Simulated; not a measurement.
A crystal relaxed with r2SCAN has space group P-4m2 (No. 115) and a = 4.178 Å, c = 5.897 Å.

| atom | site | x | y | z |
| --- | --- | --- | --- | --- |
| As | 1a | 0.0000 | 0.0000 | 0.0000 |
| Xx | 2g | 0.0000 | 0.5000 | 0.7671 |
| Sb | 1c | 0.5000 | 0.5000 | 0.5000 |

With r2SCAN the gap is 0.26 eV and direct, at Γ. The HSE06 gap is direct at Γ: 0.63 eV. Meshes: r2SCAN 6×6×4, HSE06 4×4×4.

Task: Which element is Xx?
A. Al
B. In
C. B
D. Ga

Result: D. Xx is Ga: an ordered 4-atom cell of Ga2SbAs on the zincblende lattice (P-4m2). Around As lie 4 Ga at 2.50 Å; around Ga lie 2 As at 2.50 Å and 2 Sb at 2.62 Å; around Sb lie 4 Ga at 2.62 Å.

Simulation only: spin-unpolarised, and no claim that this is the phase found in nature.

No spin-orbit coupling is included; it can move band edges with weight on the heavy atoms by tenths of an eV.

The meshes of the hybrids are coarse, so their gaps aren't converged to the digits shown.

Timing: 5 timed runs behind this (inputs of 4 atoms) took 13 s to 2.3 min of wall time each (median 32 s), on 2 threads (processor not recorded). Of these: r2SCAN single point, 15 s; HSE06 single point, 2.3 min. The times give a sense of scale, and aren't a controlled comparison. The program was a development build.
